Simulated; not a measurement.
O (atom) over the lowest of the grid places tried on the rigid (110) face of LaSb, space group Fm-3m (No. 225) (last atom):

```
CELL_PARAMETERS angstrom
4.63225 0.00000 0.00000
0.00000 6.55099 0.00000
0.00000 0.00000 25.94838
ATOMIC_POSITIONS crystal
La 0.50000 0.00000 0.32757
Sb 0.50000 0.50000 0.32757
La 0.00000 0.50000 0.41683
Sb 0.00000 0.00000 0.41683
La 0.50000 0.00000 0.51071
Sb 0.50000 0.50000 0.50881
La 0.00000 0.50000 0.59018
Sb 0.00000 0.00000 0.59722
O 0.00000 0.25000 0.64207
```

Theory: DFT PBE, scalar-relativistic, plane waves, PAW. Settings: cutoff 420 eV, Γ-centred mesh 6×5×1 on the computed 9-atom cell, Gaussian smearing of 0.10 eV; no spin polarisation. The cell repeats along c with a dipole correction in the vacuum.

Q: How do the energy and the force along the normal change as the adatom is moved up or down?

A: 
```tsv
height over the highest slab atom (Å)	E − E_min (eV)	F_z (eV/Å)
0.61	2.015	7.07
0.86	0.593	4.08
1.16	0.000	-0.01
1.46	0.468	-2.81
1.86	1.940	-4.13
2.36	3.891	-3.37
3.16	5.766	-1.33
4.16	6.529	-0.38
```

The slab stays rigid and the adatom is held in the plane, where a sideways force can remain, so the lowest energy shown is no adsorption minimum.

Without spin polarisation the far tail lies too high for an open-shell atom.

Spin-orbit coupling is left out, which matters for the bands of heavy elements. The rocksalt structure is a prototype's; whether LaSb takes it wasn't checked.

Wall times, where recorded: PBE cell relaxation (2 atoms), 7.3 s; PBE single point (7 runs, 9 atoms), 23 to 53 s each; PBE relaxation (9 atoms), 3.5 min. They ran on 4 threads of Arm Neoverse V1. Launch command: `dft run input.yaml --threads 4 --pin off --max-ram 10240MiB --backend cpu --events-out ev --progress --plain --runs-dir out`. Each time covers all that its run computed. The hosts were shared, so the times are rough. The program was a development build.
